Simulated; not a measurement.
**Mn$_{2}$TeCl$_{2}$O$_{3}$ single point**

Input file of the program:

```yaml
crystal:
  lattice:
    - [6.17499278, 0.0, 0.0]
    - [0.80396811, 6.24138208, 0.0]
    - [2.80593262, 2.53356024, 6.69429187]
  atoms:
    - { symbol: Te, position: [0.22714, 0.23982, 0.75794] }
    - { symbol: Te, position: [0.77286, 0.76018, 0.24206] }
    - { symbol: Mn, position: [0.71739, 0.55894, 0.73304] }
    - { symbol: Mn, position: [0.28261, 0.44106, 0.26696] }
    - { symbol: Mn, position: [0.27495, 0.82169, 0.53835] }
    - { symbol: Mn, position: [0.72505, 0.17831, 0.46165] }
    - { symbol: Cl, position: [0.14839, 0.07679, 0.24609] }
    - { symbol: Cl, position: [0.85161, 0.92321, 0.75391] }
    - { symbol: Cl, position: [0.69513, 0.30414, 0.08531] }
    - { symbol: Cl, position: [0.30487, 0.69586, 0.91469] }
    - { symbol: O, position: [0.5112, 0.3359, 0.7027] }
    - { symbol: O, position: [0.4888, 0.6641, 0.2973] }
    - { symbol: O, position: [0.3342, 0.1641, 0.5339] }
    - { symbol: O, position: [0.6658, 0.8359, 0.4661] }
    - { symbol: O, position: [0.0931, 0.5028, 0.6465] }
    - { symbol: O, position: [0.9069, 0.4972, 0.3535] }
kpoints:
  mp_grid: { grid: [3, 3, 3], shift: [0.0, 0.5, 0.5] }
magnetization:
  spin_polarized: false
scf:
  occupations: { method: fermi_dirac }
  lower_state_search: "off"
  max_iter: 200
hamiltonian:
  pseudopotentials: { kind: paw }
  xc: r2scan
basis:
  ecutwfc: 500
  fft_grid_basis: typed
output:
  forces: true
  stress: true
  eigenvalues: true
  populations: true
  elf: true
  write_potential: true
  volumetric_format: npy
  dos:
    e_range: [-12, 8]
    de: 0.05
    projected: { site_lists: { Cl: [Cl], Mn: [Mn], O: [O], Te: [Te] } }
checkpoint:
  read: saved_state
```

Launched with:

```sh
dft run input.yaml --threads 1 --pin off --max-ram 2560MiB --backend cpu --events-out ev --progress --plain --runs-dir out
```

The run starts from an earlier solution of this cell. 

Output (shortened):

```
Free energy (F): -37343.0423 eV
Harris-Foulkes:  -37343.0423 eV  (|F-HF|=2.53e-8)
Internal energy: -37342.4669 eV  (E = F + TS)
E sigma→0 (E₀):  -37342.7546 eV
Entropy (-TS):   -0.5754 eV (-35.963 meV/atom)
Fermi energy:    8.7446 eV
--- Per-component energies (eV) ---
  E_band       = -2030.3201
  E_kinetic    = 3276.6099
  E_local      = -17220.8821  (includes V_loc(G=0)·N_el)
  E_nonlocal   = 781.8828
  E_hartree    = 7650.7208
  E_xc         = -1511.1149
  E_vxc        = -2017.5586  (∫ρ·V_xc dr)
  E_paw        = -18261.4678  (= ΣΔE_a)
  E_vpaw       = -2275.3596  (= ΣTr[D̂ρ^β])
  E_aug_tail   = 0.0062  (compensation charges beyond the density's cutoff)
  E_vtau       = 123.5392  (kinetic-family band-sum trace: ∫τ·v_τ [+ j·A + Jᵃ·Aᵃ] dr)
  E_ewald      = -12056.9219
  E_core_change = -1.2997  (= ΣΔE_core)
  E_smearing   = -0.5754  (= −TS)
--- Forces (eV/Å), atoms counted from 1 ---
  atom   1  Te    -1.5568    -1.3253     4.2594
  atom   2  Te     1.5568     1.3253    -4.2594
  atom   3  Mn    -0.4862     0.8040     0.1860
  atom   4  Mn     0.4862    -0.8040    -0.1860
  atom   5  Mn    -0.6641     0.7154     0.5113
  atom   6  Mn     0.6641    -0.7154    -0.5113
  atom   7  Cl     0.4061     0.6993     1.1713
  atom   8  Cl    -0.4061    -0.6993    -1.1713
  atom   9  Cl    -0.6791     0.7285     0.0851
  atom  10  Cl     0.6791    -0.7285    -0.0851
  atom  11  O      4.0319     1.0384    -1.1200
  atom  12  O     -4.0319    -1.0384     1.1200
  atom  13  O      0.1569    -1.9322    -3.2650
  atom  14  O     -0.1569     1.9322     3.2650
  atom  15  O     -1.6425     3.0842    -1.6252
  atom  16  O      1.6425    -3.0842     1.6252
--- Stress (GPa, compression-positive) ---
       -3.2377      -1.3881      -0.0167
       -1.3878      -2.1101       1.0735
       -0.0165       1.0733      -1.0411
  P = ⅓ Tr σ = -2.1297 GPa (-21.297 kbar)
```

Origin: a known structure type with other elements, at an estimated volume, so it need not be a known compound. Caveats: no spin polarisation, so a magnetic state may lie lower; the k mesh is coarse if the cell is a metal; atoms or cell far from equilibrium.

It took 90 s on 1 thread of Arm Neoverse V2, with other jobs on the host, peak memory 1.2 GiB, starting from a saved density.
